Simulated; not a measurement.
Computed with DFT PBE, scalar-relativistic, plane waves, PAW, and for the lanthanide a 4f-in-core norm-conserving potential. All cells share a 690 eV cutoff and Γ-centred k meshes spaced about 0.3 Å⁻¹ or finer (0.25 for metals, 2π included). No spin polarisation.

Temperature and zero-point effects are left out.

Compare these two cells of Sm₃Ta, each relaxed at this level.

A.

```cif
data_structure
_symmetry_space_group_name_H-M 'Fm-3m'
_symmetry_Int_Tables_number 225
_cell_length_a 7.5984
_cell_length_b 7.5984
_cell_length_c 7.5984
_cell_angle_alpha 90.000
_cell_angle_beta 90.000
_cell_angle_gamma 90.000
_cell_volume 438.70
loop_
_atom_site_label
_atom_site_type_symbol
_atom_site_symmetry_multiplicity
_atom_site_Wyckoff_symbol
_atom_site_fract_x
_atom_site_fract_y
_atom_site_fract_z
_atom_site_occupancy
Sm1 Sm 8 c 0.25000 0.75000 0.75000 1
Sm2 Sm 4 b 0.50000 0.00000 0.00000 1
Ta1 Ta 4 a 0.00000 0.00000 0.00000 1
```

B.

```cif
data_structure
_symmetry_space_group_name_H-M 'Pm-3m'
_symmetry_Int_Tables_number 221
_cell_length_a 4.8177
_cell_length_b 4.8177
_cell_length_c 4.8177
_cell_angle_alpha 90.000
_cell_angle_beta 90.000
_cell_angle_gamma 90.000
_cell_volume 111.82
loop_
_atom_site_label
_atom_site_type_symbol
_atom_site_symmetry_multiplicity
_atom_site_Wyckoff_symbol
_atom_site_fract_x
_atom_site_fract_y
_atom_site_fract_z
_atom_site_occupancy
Sm1 Sm 3 c 0.00000 0.50000 0.50000 1
Ta1 Ta 1 a 0.00000 0.00000 0.00000 1
```

Problem. Which is lower in energy, and by how much?

Solution. B is lower, by 60 meV/atom. A has the BiF3 (D0_3) type, space group Fm-3m (No. 225), 27.4 Å³/atom and no gap on its mesh; B has the Cu3Au (L1_2) type, space group Pm-3m (No. 221), 28.0 Å³/atom and no gap. Counting all near atoms (those within 1.25 times the shortest distance at each site; a plus sign parts nearer from farther groups), A has Sm 8+6, Ta 8+6 and B has Sm 12, Ta 12. Even the lower one lies +0.41 eV/atom against the reference forms of the elements (uncorrected), so neither is stable at this level. Both come from trial cells of a structure search, whose lowest cell (P4/mmm, 29.6 Å³/atom) lies 196 meV/atom below the lower of the two.

These runs have no spin–orbit coupling, which can matter for Ta. Cells relaxed within their symmetry can be saddle points. Some candidate types were left out of the draw beforehand, so a known form may be missing.

The lanthanide is trivalent by construction, without f bands, f moments or other valences.

Run times: 3 of the runs behind this (PBE cell relaxation; inputs of 4 to 16 atoms) needed 39 to 96 s of wall time each, on 1 to 4 threads of Intel Xeon 6975P-C (Granite Rapids). Launch command of the longest: `dft run input.yaml --threads 4 --pin off --max-ram 11264MiB --backend cpu --events-out ev --progress --plain --runs-dir out`. The hosts were shared, and the program was a development build.
